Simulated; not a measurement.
Pressure against volume in Al2Pt

The cell was reached from a generator's guess, though it ends in a space group that the part of the Crystallography Open Database at hand lists for this formula.

Level of theory: DFT PBE, scalar-relativistic, plane waves, PAW. Plane waves to 420 eV, a 10×10×10 mesh through Γ for the 3-atom cell and 0.10 eV Gaussian smearing; no spin polarisation.

```cif
data_structure
_symmetry_space_group_name_H-M 'P 1'
_symmetry_Int_Tables_number 1
_cell_length_a 4.2046
_cell_length_b 4.2046
_cell_length_c 4.2046
_cell_angle_alpha 60.000
_cell_angle_beta 60.000
_cell_angle_gamma 60.000
_cell_volume 52.56
loop_
_atom_site_label
_atom_site_type_symbol
_atom_site_fract_x
_atom_site_fract_y
_atom_site_fract_z
_atom_site_occupancy
Al1 Al 0.25000 0.25000 0.25000 1
Al2 Al 0.75000 0.75000 0.75000 1
Pt1 Pt 0.00000 0.00000 0.00000 1
```

The cell was set to several volumes, with shape and atoms relaxed at each where symmetry leaves them free. Pressure is positive in compression, and energies count from the lowest row. No row has a gap on its mesh.

| row | V (Å³/atom) | P (GPa) | ΔE (meV/atom) |
| --- | --- | --- | --- |
| 1 | 15.418 | 21.94 | 128.5 |
| 2 | 15.943 | 15.04 | 68.1 |
| 3 | 16.469 | ? | ? |
| 4 | 16.995 | 4.22 | 6.8 |
| 5 | 17.520 | 0.00 | 0.0 |
| 6 | 18.046 | -3.58 | 6.0 |
| 7 | 18.572 | -6.61 | 22.9 |
| 8 | 19.272 | -9.94 | 59.4 |

Question: Find B = −V·ΔP/ΔV from rows 4 and 6 and from rows 1 and 2, and from the two its slope B′ and its value B0 at zero pressure.

Answer: Rows 4 and 6 give −(16.995 + 18.046)/2 × (-3.58 − (4.22))/(18.046 − 16.995) = 130.0 GPa at a mean pressure of 0.32 GPa. Rows 1 and 2 give −(15.418 + 15.943)/2 × (15.04 − (21.94))/(15.943 − 15.418) = 206.1 GPa at a mean pressure of 18.49 GPa. So B′ = (206.1 − 130.0)/(18.49 − (0.32)) = 4.19 and B0 = 130.0 − 4.19 × (0.32) = 128.7 GPa. A third-order Birch–Murnaghan fit to all the energies gives B0 = 129.3 GPa and B′ = 4.4.

Question: Estimate the pressure and energy of row 3.

Answer: From row 5, V0 = 17.520 × (1 + (0.00)/128.7) = 17.520 Å³/atom. Murnaghan's form P = (B0/B′)·[(V0/V)^B′ − 1] gives (128.7/4.19) × [(17.520/16.469)^4.19 − 1] = 9.09 GPa; the computed pressure is 9.19 GPa, so the estimate is off by -0.10 GPa. The work of compression from row 4, with the mean of the two pressures, gives ΔE = 6.8 + (9.09 + 4.22)/2 × (16.995 − 16.469)/160.2 × 1000 = 28.7 meV/atom (1 eV/Å³ = 160.2 GPa); the computed value is 28.6 meV/atom.

Spin–orbit coupling, which can matter for Pt, is left out. All volumes keep the k mesh of the relaxed cell. A later test with randomly moved atoms came back to the same energy, though modes that don't fit the test's cell weren't probed.

Wall times with 3 atoms in the input, where recorded: PBE single point (7 runs), 0.73 to 0.83 s each; PBE cell relaxation (2 runs), 2 to 3.5 s each. They ran on one thread of AMD EPYC 9R45 (Zen 5). Launch command: `dft run input.yaml --threads 1 --pin off --max-ram 2560MiB --backend cpu --events-out ev --progress --plain --runs-dir out`. The times give a sense of scale, and aren't a controlled comparison. The hosts were shared, so the times are rough. The program was a development build.
